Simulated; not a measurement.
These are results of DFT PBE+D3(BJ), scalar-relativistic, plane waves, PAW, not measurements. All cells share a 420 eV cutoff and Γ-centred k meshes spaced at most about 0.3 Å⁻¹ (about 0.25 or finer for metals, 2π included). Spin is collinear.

All energies are static (0 K, no zero-point motion).

Problem. Order these relaxed structures of P2CO3 by energy, lowest first, with the energy over the lowest of them.
1. (parallel moments up to 1.8 μB) Space group P-3m1 (No. 164), trigonal, a = 4.878 Å, c = 4.240 Å. P has 3 O at 1.61 Å and 3 C at 3.12 Å; C is surrounded by 6 P at 3.12 Å and 12 O at 3.23 Å (long against the sum of covalent radii); O is surrounded by 2 P at 1.61 Å, 4 O at 2.44 Å and 4 C at 3.23 Å.
2. (parallel moments up to 1.5 μB) Space group P6/mmm (No. 191), hexagonal, a = 5.234 Å, c = 2.749 Å. P is surrounded by 6 O at 2.04 Å, 2 P at 2.75 Å, 3 C at 3.02 Å and 3 P at 3.02 Å; C has 2 C at 2.75 Å, 12 O at 2.96 Å and 6 P at 3.02 Å (long against the sum of covalent radii); O has 4 P at 2.04 Å, 6 O at 2.62–2.75 Å and 4 C at 2.96 Å.

Solution. 1 (0 meV/atom), 2 (851 meV/atom). Both come from invented guesses.

The magnetic state reached may not be the lowest. Cells relaxed within their symmetry can be saddle points. Some candidate types were left out of the draw beforehand, so a known form may be missing.
